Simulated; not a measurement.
**GeI2: a single-point run**

Wanted: a converged single-point run for GeI2, and a check of what comes out. The structure is shown as the input types it.

The COD entry's cell or inner coordinates are ideal or old and differ from later refinements, so a difference from it is no clean test against experiment.

Method: density functional or hybrid calculation with the settings of its input, plane waves (as first typed).

### 1 The starting structure

Symmetry: P-3m1, No. 164, trigonal system. The conventional cell has a = 4.224 Å, b = 4.224 Å, c = 6.883 Å, α = 90.00°, β = 90.00°, γ = 120.00°. Ge (site symmetry -3m) is surrounded by 6 I at 3.00 Å. Around I (site symmetry 3m) lie 3 Ge at 3.00 Å.

As a file:

```cif
data_structure
_symmetry_space_group_name_H-M 'P-3m1'
_symmetry_Int_Tables_number 164
_cell_length_a 4.2244
_cell_length_b 4.2244
_cell_length_c 6.8833
_cell_angle_alpha 90.000
_cell_angle_beta 90.000
_cell_angle_gamma 120.000
_cell_volume 106.38
loop_
_atom_site_label
_atom_site_type_symbol
_atom_site_symmetry_multiplicity
_atom_site_Wyckoff_symbol
_atom_site_fract_x
_atom_site_fract_y
_atom_site_fract_z
_atom_site_occupancy
Ge1 Ge 1 a 0.00000 0.00000 0.00000 1
I1 I 2 d 0.33333 0.66667 0.25372 1
```

### 2 The run

File input.yaml:

```yaml
crystal:
  lattice:
    - [4.2244272767, 0.0, 0.0]
    - [-2.1122136383, 3.6584613381, 0.0]
    - [0.0, 0.0, 6.8833111249]
  atoms:
    - { symbol: Ge, position: [0.0, 0.0, 0.0] }
    - { symbol: I, position: [0.3333333333, 0.6666666667, 0.2537184242] }
    - { symbol: I, position: [0.6666666667, 0.3333333333, 0.7462815758] }
kpoints:
  mp_grid: { grid: [6, 6, 4] }
hamiltonian:
  xc: pw91
scf:
  occupations: { method: fixed }
  n_extra_bands: 4
output:
  forces: true
  stress: true
  eigenvalues: true
```

On the command line:

```bash
$ dft run input.yaml --threads 4 --pin off --max-ram 3686MiB --backend cpu --events-out ev --progress --plain --runs-dir out
```

**Question.** How will this run end, and is anything wrong with its input?

The run ended at the input check. It says: «line 13 column 7: hamiltonian.xc: unknown variant `pw91`, expected one of `lda`, `lda-pw`, `pw92`, `pbe`, `pbesol`, `rpbe`, `revpbe`, `blyp`, ...»

In the input, hamiltonian.xc is pw91. No functional of that name is defined in this program.

Remedy: set hamiltonian.xc to r2scan. Any name on the list would pass the check; a listed functional of a like name need not be the same functional.

Run time: the run behind this (3 atoms in its input) lasted 0.05 s of wall time on 4 threads (processor not recorded). The program was a development build.
